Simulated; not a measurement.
Method: DFT PBE, scalar-relativistic, plane waves, PAW. Cutoff 420 eV, Γ-centred meshes of about 0.25 Å⁻¹ or finer for metals and 0.3 Å⁻¹ for insulators (2π included), Gaussian smearing. No spin polarisation.

These are static total energies at zero pressure.

Two relaxed structures of Li3Hf3Pb:

A.

```cif
data_structure
_symmetry_space_group_name_H-M 'P1'
_symmetry_Int_Tables_number 1
_cell_length_a 5.5238
_cell_length_b 5.5898
_cell_length_c 5.8068
_cell_angle_alpha 62.297
_cell_angle_beta 62.700
_cell_angle_gamma 68.552
_cell_volume 138.39
loop_
_atom_site_label
_atom_site_type_symbol
_atom_site_symmetry_multiplicity
_atom_site_Wyckoff_symbol
_atom_site_fract_x
_atom_site_fract_y
_atom_site_fract_z
_atom_site_occupancy
Li1 Li 1 a 0.18173 0.22300 0.62735 1
Li2 Li 1 a 0.56302 0.96604 0.39861 1
Li3 Li 1 a 0.95090 0.84537 0.05333 1
Hf1 Hf 1 a 0.64584 0.33189 0.64384 1
Hf2 Hf 1 a 0.51516 0.61838 0.07140 1
Hf3 Hf 1 a 0.11230 0.27743 0.11031 1
Pb1 Pb 1 a 0.04545 0.75229 0.58076 1
```

B.

```cif
data_structure
_symmetry_space_group_name_H-M 'P6mm'
_symmetry_Int_Tables_number 183
_cell_length_a 5.0794
_cell_length_b 5.0794
_cell_length_c 6.1013
_cell_angle_alpha 90.000
_cell_angle_beta 90.000
_cell_angle_gamma 120.000
_cell_volume 136.32
loop_
_atom_site_label
_atom_site_type_symbol
_atom_site_symmetry_multiplicity
_atom_site_Wyckoff_symbol
_atom_site_fract_x
_atom_site_fract_y
_atom_site_fract_z
_atom_site_occupancy
Li1 Li 3 c 0.50000 0.00000 0.89249 1
Hf1 Hf 2 b 0.33333 0.66667 0.40622 1
Hf2 Hf 1 a 0.00000 0.00000 0.60593 1
Pb1 Pb 1 a 0.00000 0.00000 0.11652 1
```

Question: Which would you expect to be lower, and how large is the difference?

Answer: B is lower, by 127 meV/atom. A has space group P1 (No. 1), 19.8 Å³/atom and no gap on its mesh; B has space group P6mm (No. 183), 19.5 Å³/atom and no gap. Counting all near atoms (those within 1.25 times the shortest distance at each site; a plus sign parts nearer from farther groups; a slash parts the counts of unlike sites), A has Li 2/2+2/1+4, Hf 11/12/14, Pb 11 and B has Li 4+4, Hf 14/15, Pb 14. Even the lower one lies +0.11 eV/atom against the reference forms of the elements (uncorrected), so neither is stable at this level. Both come from trial cells of a structure search.

Spin–orbit coupling, which can matter for Hf and Pb, is left out. With atoms moved at random, B came back. A had no clear such test and can be a saddle point.

Wall time of the runs, where recorded: PBE cell relaxation (2 runs, 7 atoms), 52 s to 5.9 min each on one thread; PBE phonon run, 5.3 min on 3 threads. They ran on Intel Xeon 6975P-C (Granite Rapids). Launch command of the longest: `dft run input.yaml --threads 1 --pin off --max-ram 2560MiB --backend cpu --events-out ev --progress --plain --runs-dir out`. This isn't a like-for-like benchmark. The hosts were shared, so the times are rough. The program was a development build.
